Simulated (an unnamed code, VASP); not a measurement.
# TaInS3 in two plane-wave programs, part 2 of 2

Aim: how closely do two programs agree when they are given the same cell, functional and k mesh? The cell is generated by rule, not measured, and may not be a known phase. The cell is taken from a series of runs on this material, whose earlier steps may have relaxed, scaled, displaced or heated it; both programs get it as it stands.

VASP 6.6.1 and the unnamed code.

So far. Step 2 (VASP: single point, PBE, pair 1): The run ends at a pressure of -0.31 GPa, with forces up to 0.14 eV/Å. Step 3 (unnamed code: single point, PBE, pair 1): The run ends at a pressure of -0.29 GPa, with forces up to 0.14 eV/Å.

## 5. VASP: single point, PBE, pair 2

Level of this step: PBE; plane waves and PAW (In_d, Ta_pv, S); invented cell (VASP).

With cell and atoms fixed, the geometry can't cause a difference; cores, projectors, grids and the points listed under the comparison can.

Contents of INCAR:

```
SYSTEM = TaInS3
PREC = Accurate
ENCUT = 500
EDIFF = 1E-06
NELM = 120
ISMEAR = 1
SIGMA = 0.2
LREAL = .FALSE.
ALGO = Normal
GGA = PE
NBANDS = 52
LASPH = .TRUE.
LORBIT = 11
LWAVE = .FALSE.
LCHARG = .FALSE.
ISIF = 2
GGA_COMPAT = .FALSE.
KPAR = 2
```

Contents of POSCAR:

```
TaInS3
1.0
    4.8575955774      4.8575955774      0.0000000000
    4.8575955774      0.0000000000      4.8575955774
    4.8575955774      0.0000000000     -4.8575955774
In Ta S
2 2 6
Direct
    0.0000000000      1.0000000000      0.0000000000
    0.0000000000      0.5000000000      0.5000000000
    0.5000000000      0.2500000000      0.7500000000
    0.5000000000      0.7500000000      0.2500000000
    0.5000000000      0.0226449482      0.0226449482
    0.5000000000      0.4773550518      0.4773550518
    0.0000000000      1.0000000000      0.5000000000
    0.0000000000      0.5000000000      0.0000000000
    0.5000000000      0.9773550518      0.5226449482
    0.5000000000      0.5226449482      0.9773550518
```

Contents of KPOINTS:

```
Automatic mesh
0
Gamma
8 8 8
0 0 0
```

The projector-augmented-wave data sets are In_d, Ta_pv and S (PBE family, release 64).

Launch:

```sh
$ mpirun -np 2 vasp_std
```

Numbers of over 12 decimals in the logs are rounded to 6 here.

Log:

```text
[... set-up lines as in an earlier step ...]
 entering main loop
       N       E                     dE             d eps       ncg     rms          rms(c)
DAV:   1     0.851178836191E+03    0.85118E+03   -0.37811E+04  6144   0.163E+03
DAV:   2     0.669122039739E+02   -0.78427E+03   -0.75570E+03  6456   0.438E+02
DAV:   3    -0.566803063775E+02   -0.12359E+03   -0.11830E+03  7776   0.169E+02
DAV:   4    -0.651019734515E+02   -0.84217E+01   -0.83147E+01  7684   0.433E+01
[...]
DAV:  14    -0.592414760512E+02   -0.87135E-05   -0.27786E-05  8248   0.282E-02    0.160E-02
DAV:  15    -0.592414688256E+02    0.72257E-05   -0.22197E-05  6908   0.185E-02    0.379E-03
DAV:  16    -0.592414689379E+02   -0.11234E-06   -0.21293E-06  6048   0.597E-03
   1 F= -.59241469E+02 E0= -.59241450E+02  d E =-.566437E-04
```

OUTCAR, selected parts (step 5):

```text
  Total       -1.1265199     -0.4273638     -1.1265199      0.0000000      0.0000000     -0.0000000
  in kB       -7.8732743     -2.9868557     -7.8732743      0.0000000      0.0000000     -0.0000000
  external PRESSURE =      -6.2444681 kB  Pullay stress =       0.0000000 kB

 POSITION                                       TOTAL-FORCE (eV/Angst)
 -----------------------------------------------------------------------------------
      0.00000      0.00000      0.00000         0.000000      0.000000     -0.000000
      4.85760      0.00000      0.00000         0.000000      0.000000     -0.000000
      7.28639      2.42880     -2.42880         0.000000      0.000000     -0.000000
      7.28639      2.42880      2.42880         0.000000      0.000000     -0.000000
      2.64880      2.42880      0.00000         0.194214      0.000000     -0.000000
      7.06639      2.42880      0.00000        -0.194214     -0.000000     -0.000000
      2.42880      0.00000     -2.42880         0.000000      0.000000     -0.000000
      2.42880      0.00000      2.42880         0.000000      0.000000     -0.000000
      9.71519      2.42880      2.20880         0.000000      0.000000     -0.194214
      9.71519      2.42880     -2.20880         0.000000      0.000000      0.194214
 -----------------------------------------------------------------------------------
    total drift:                                0.000000      0.000000     -0.000000

  FREE ENERGIE OF THE ION-ELECTRON SYSTEM (eV)
  ---------------------------------------------------
  free  energy   TOTEN  =       -59.2414689379 eV

  energy  without entropy=      -59.2414122942  energy(sigma->0) =      -59.24145006

[... 2 parts as in an earlier step ...]

[... 1 further part left out ...]
[key lines of the parts left out:]
E-fermi :   4.3339
```

The run ends at a pressure of -0.62 GPa, with forces up to 0.19 eV/Å.

## 6. The unnamed code: single point, PBE, pair 2

The same cell, functional, mesh and smearing now go to the unnamed code, which takes its cutoff from its data sets.

The cell is taken from a series of runs on this material, whose earlier steps may have relaxed, scaled, displaced or heated it; both programs get it as it stands.

Contents of input.yaml:

```yaml
crystal:
  lattice:
    - [4.8575955774, 4.8575955774, 0.0]
    - [4.8575955774, 0.0, 4.8575955774]
    - [4.8575955774, 0.0, -4.8575955774]
  atoms:
    - { symbol: In, position: [0.0, 0.0, 1.0] }
    - { symbol: In, position: [0.0, 0.5, 0.5] }
    - { symbol: Ta, position: [0.5, 0.25, 0.75] }
    - { symbol: Ta, position: [0.5, 0.75, 0.25] }
    - { symbol: S, position: [0.5, 0.0226449482, 1.0226449482] }
    - { symbol: S, position: [0.5, 0.4773550518, 0.4773550518] }
    - { symbol: S, position: [0.0, 0.0, 0.5] }
    - { symbol: S, position: [0.0, 0.5, 0.0] }
    - { symbol: S, position: [0.5, -0.0226449482, 0.5226449482] }
    - { symbol: S, position: [0.5, 0.5226449482, -0.0226449482] }
kpoints:
  mp_grid: { grid: [8, 8, 8] }
hamiltonian:
  xc: pbe
  pseudopotentials: { kind: paw, paw: { folder: soft_1 } }
scf:
  occupations: { method: methfessel_paxton, width: 0.2 }
output:
  forces: true
  stress: true
  eigenvalues: true
```

Launch:

```sh
$ dft run input.yaml --threads 4 --pin off --max-ram 16384MiB --backend cpu --events-out ev --progress --plain --runs-dir out
```

Log:

```text
[...]
Crystal: 10 atoms, lattice volume = 229.242 Å³
Basis set: ecut = 420 eV, 4477 PW (Γ), exchange–correlation on 96×96×96 points (8 copies of the dense FFT grid, shifted against one another)
Bands: 54, of which v1, the nominal top of the filled ones, is band 44 counted from 1 (43 counted from 0)
Symmetry: 16 space group operations
[...]
k-points: 59 of 512
[...]
k-point 0: bands = [... 40 lower, 6.8500, 7.1960, 7.1960, 7.2997, 7.6232, 7.7798, 7.7798, 9.3914, ... 6 higher]
  k-point 1: bands = [... 40 lower, 6.7081, 7.4605, 7.4947, 7.5922, 7.6840, 7.7781, 7.8086, 9.5540, ... 6 higher]
  k-point 2: bands = [... 40 lower, 6.6691, 7.3223, 7.3594, 7.4289, 8.2167, 8.2237, 8.2999, 9.5558, ... 6 higher]
  k-point 58: bands = [... 40 lower, 6.8385, 6.8385, 7.3181, 7.3433, 7.8881, 9.5439, 9.9000, 9.9000, ... 6 higher]
[key lines of the parts left out:]
SCF converged after 9 iterations
Free energy (F): -36480.554553 eV
Fermi energy:    7.674838 eV
P = ⅓ Tr σ = -0.6080 GPa (-6.080 kbar)
```

Run time: 11 s. Hardware: 4 threads of Arm Neoverse V1, shared host; peak memory 0.93 GiB.

The run ends at a pressure of -0.61 GPa, with forces up to 0.19 eV/Å.

## 7. Differences

What differs besides the data sets and the points named for the pairs above, as far as they apply: the data sets hold 88 valence electrons in the unnamed code (on its PAW soft_1 files) and 84 in VASP. Total energies have different zeros and are not compared.

Both answers:

| quantity | unnamed code | VASP | difference |
| --- | --- | --- | --- |
| pressure (GPa) | -0.61 | -0.62 | +0.02 |

Forces (eV/Å; atoms numbered as in POSCAR):

| atom | unnamed code x, y, z | VASP x, y, z |
| --- | --- | --- |
| In1 | 0.000, 0.000, 0.000 | 0.000, 0.000, 0.000 |
| In2 | 0.000, 0.000, 0.000 | 0.000, 0.000, 0.000 |
| Ta3 | 0.000, 0.000, 0.000 | 0.000, 0.000, 0.000 |
| Ta4 | 0.000, 0.000, 0.000 | 0.000, 0.000, 0.000 |
| S5 | 0.192, 0.000, 0.000 | 0.194, 0.000, 0.000 |
| S6 | -0.192, 0.000, 0.000 | -0.194, 0.000, 0.000 |
| S7 | 0.000, 0.000, 0.000 | 0.000, 0.000, 0.000 |
| S8 | 0.000, 0.000, 0.000 | 0.000, 0.000, 0.000 |
| S9 | 0.000, 0.000, -0.192 | 0.000, 0.000, -0.194 |
| S10 | 0.000, 0.000, 0.192 | 0.000, 0.000, 0.194 |

The forces differ by 1.0 meV/Å r.m.s., which is 1.4 % of the r.m.s. force of 0.071 eV/Å (both taken over all components).

## 8. The unnamed code: single point, PBE, pair 3

A single point takes one fixed geometry, so differences don't come from the geometry; what else differs is listed under the comparison.

The cell is taken from a series of runs on this material, whose earlier steps may have relaxed, scaled, displaced or heated it; both programs get it as it stands.

input.yaml, the sections that differ from step 6:

```yaml
crystal:
  lattice:
    - [4.8575955774, 4.8575955774, 0.0]
    - [4.8575955774, 0.0, 4.8575955774]
    - [4.8575955774, 0.0, -4.8575955774]
  atoms:
    - { symbol: In, position: [0.0, 0.0, 1.0] }
    - { symbol: In, position: [0.0, 0.5, 0.5] }
    - { symbol: Ta, position: [0.5, 0.25, 0.75] }
    - { symbol: Ta, position: [0.5, 0.75, 0.25] }
    - { symbol: S, position: [0.5, 0.0329381064, 1.0329381064] }
    - { symbol: S, position: [0.5, 0.4670618936, 0.4670618936] }
    - { symbol: S, position: [0.0, 0.0, 0.5] }
    - { symbol: S, position: [0.0, 0.5, 0.0] }
    - { symbol: S, position: [0.5, -0.0329381064, 0.5329381064] }
    - { symbol: S, position: [0.5, 0.5329381064, -0.0329381064] }
# kpoints, hamiltonian, scf, output: as in step 6
```

Log:

```text
[...]
Crystal: 10 atoms, lattice volume = 229.242 Å³
Basis set: ecut = 420 eV, 4477 PW (Γ), exchange–correlation on 96×96×96 points (8 copies of the dense FFT grid, shifted against one another)
Bands: 54, of which v1, the nominal top of the filled ones, is band 44 counted from 1 (43 counted from 0)
Symmetry: 16 space group operations
[...]
k-points: 59 of 512
[...]
k-point 0: bands = [... 40 lower, 6.8603, 7.1544, 7.1544, 7.3609, 7.5043, 7.8175, 7.8175, 9.2167, ... 6 higher]
  k-point 1: bands = [... 40 lower, 6.7657, 7.3621, 7.4484, 7.5603, 7.7260, 7.8470, 7.8661, 9.3787, ... 6 higher]
  k-point 2: bands = [... 40 lower, 6.7660, 7.3022, 7.3362, 7.3913, 8.2388, 8.2550, 8.3589, 9.5104, ... 6 higher]
  k-point 58: bands = [... 40 lower, 6.8470, 6.8470, 6.9736, 7.4003, 7.9812, 9.4174, 9.7868, 9.7868, ... 6 higher]
[key lines of the parts left out:]
SCF converged after 9 iterations
Free energy (F): -36480.636206 eV
Fermi energy:    7.701275 eV
P = ⅓ Tr σ = -1.1589 GPa (-11.589 kbar)
```

It took 12 s on 4 threads of Arm Neoverse V1, shared host; peak memory 0.94 GiB.

The run ends at a pressure of -1.16 GPa, with forces up to 0.21 eV/Å.

## 9. VASP: single point, PBE, pair 3

The same cell, functional, mesh and smearing now go to VASP, with its own data sets.

INCAR is that of step 5.

Contents of POSCAR:

```
TaInS3
1.0
    4.8575955774      4.8575955774      0.0000000000
    4.8575955774      0.0000000000      4.8575955774
    4.8575955774      0.0000000000     -4.8575955774
In Ta S
2 2 6
Direct
    0.0000000000      1.0000000000      0.0000000000
    0.0000000000      0.5000000000      0.5000000000
    0.5000000000      0.2500000000      0.7500000000
    0.5000000000      0.7500000000      0.2500000000
    0.5000000000      0.0329381064      0.0329381064
    0.5000000000      0.4670618936      0.4670618936
    0.0000000000      1.0000000000      0.5000000000
    0.0000000000      0.5000000000      0.0000000000
    0.5000000000      0.9670618936      0.5329381064
    0.5000000000      0.5329381064      0.9670618936
```

KPOINTS is that of step 5.

Launch:

```sh
$ mpirun -np 2 vasp_std
```

Log:

```text
[... set-up lines as in an earlier step ...]
 entering main loop
       N       E                     dE             d eps       ncg     rms          rms(c)
DAV:   1     0.850356596848E+03    0.85036E+03   -0.37814E+04  6152   0.163E+03
DAV:   2     0.675136591993E+02   -0.78284E+03   -0.75471E+03  6424   0.438E+02
DAV:   3    -0.567694155986E+02   -0.12428E+03   -0.11880E+03  7780   0.169E+02
DAV:   4    -0.651835751542E+02   -0.84142E+01   -0.83037E+01  7696   0.432E+01
[...]
DAV:  14    -0.593242485502E+02   -0.59062E-05   -0.29667E-05  7824   0.285E-02    0.127E-02
DAV:  15    -0.593242438327E+02    0.47175E-05   -0.10435E-05  6836   0.134E-02    0.473E-03
DAV:  16    -0.593242438424E+02   -0.97343E-08   -0.19268E-06  5568   0.571E-03
   1 F= -.59324244E+02 E0= -.59326493E+02  d E =0.674692E-02
```

Parts of OUTCAR (step 9):

```text
  Total       -2.2115464     -0.6234747     -2.2115464      0.0000000      0.0000000     -0.0000000
  in kB      -15.4565505     -4.3574796    -15.4565505      0.0000000      0.0000000     -0.0000000
  external PRESSURE =     -11.7568602 kB  Pullay stress =       0.0000000 kB

 POSITION                                       TOTAL-FORCE (eV/Angst)
 -----------------------------------------------------------------------------------
      0.00000      0.00000      0.00000        -0.000000     -0.000000     -0.000000
      4.85760      0.00000      0.00000        -0.000000     -0.000000      0.000000
      7.28639      2.42880     -2.42880        -0.000000     -0.000000      0.000000
      7.28639      2.42880      2.42880        -0.000000     -0.000000     -0.000000
      2.74880      2.42880      0.00000         0.210235     -0.000000      0.000000
      6.96639      2.42880      0.00000        -0.210235     -0.000000      0.000000
      2.42880      0.00000     -2.42880        -0.000000     -0.000000     -0.000000
      2.42880      0.00000      2.42880        -0.000000     -0.000000      0.000000
      9.71519      2.42880      2.10880        -0.000000      0.000000     -0.210235
      9.71519      2.42880     -2.10880        -0.000000      0.000000      0.210235
 -----------------------------------------------------------------------------------
    total drift:                                0.000000      0.000000     -0.000000

  FREE ENERGIE OF THE ION-ELECTRON SYSTEM (eV)
  ---------------------------------------------------
  free  energy   TOTEN  =       -59.3242438424 eV

  energy  without entropy=      -59.3309907601  energy(sigma->0) =      -59.32649281

[... 2 parts as in an earlier step ...]

[... 1 further part left out ...]
[key lines of the parts left out:]
E-fermi :   4.3604
```

The run ends at a pressure of -1.18 GPa, with forces up to 0.21 eV/Å.

## 10. Differences

What differs besides the data sets and the points named for the pairs above, as far as they apply: the data sets hold 88 valence electrons in the unnamed code (on its PAW soft_1 files) and 84 in VASP. Total energies have different zeros and are not compared.

Both answers:

| quantity | unnamed code | VASP | difference |
| --- | --- | --- | --- |
| pressure (GPa) | -1.16 | -1.18 | +0.02 |

Forces (eV/Å; atoms numbered as in POSCAR):

| atom | unnamed code x, y, z | VASP x, y, z |
| --- | --- | --- |
| In1 | 0.000, 0.000, 0.000 | 0.000, 0.000, 0.000 |
| In2 | 0.000, 0.000, 0.000 | 0.000, 0.000, 0.000 |
| Ta3 | 0.000, 0.000, 0.000 | 0.000, 0.000, 0.000 |
| Ta4 | 0.000, 0.000, 0.000 | 0.000, 0.000, 0.000 |
| S5 | 0.207, 0.000, 0.000 | 0.210, 0.000, 0.000 |
| S6 | -0.207, 0.000, 0.000 | -0.210, 0.000, 0.000 |
| S7 | 0.000, 0.000, 0.000 | 0.000, 0.000, 0.000 |
| S8 | 0.000, 0.000, 0.000 | 0.000, 0.000, 0.000 |
| S9 | 0.000, 0.000, -0.207 | 0.000, 0.000, -0.210 |
| S10 | 0.000, 0.000, 0.207 | 0.000, 0.000, 0.210 |

The forces differ by 1.3 meV/Å r.m.s., which is 1.6 % of the r.m.s. force of 0.077 eV/Å (both taken over all components).

## 11. Outcome

```
r.m.s. force difference (single point, PBE, pair 1) : 0.65 meV/Å
r.m.s. force difference (single point, PBE, pair 2) : 0.96 meV/Å
r.m.s. force difference (single point, PBE, pair 3) : 1.3 meV/Å
```

**Reading.** The r.m.s. force difference is 1.3 meV/Å (single point, PBE, pair 3), within the 12 meV/Å picked in this series as the mark of a large difference. The data sets hold unlike numbers of valence electrons (88 in the unnamed code and 84 in VASP), so part of the differences may come from the potentials. 4 further pairs of this series are not shown here. Such differences can come from data sets, numerical settings and the points named under the comparisons, not from the functional's error against experiment.

[Lines on the potential files, build, host, timing and source positions are cut from VASP's logs without a mark.]

[Logs are printed without paths, hosts, clocks, repeated set-up lines and the standing remarks that a program may print on its own settings, such as how far it seeks lower states.]

[Hosts, paths, dates, database ids (printed as entryN), source tags and the programs' standing remarks are cut or masked in the printed files.]

[VASP runs that did not converge can be left out without a line of their own.]
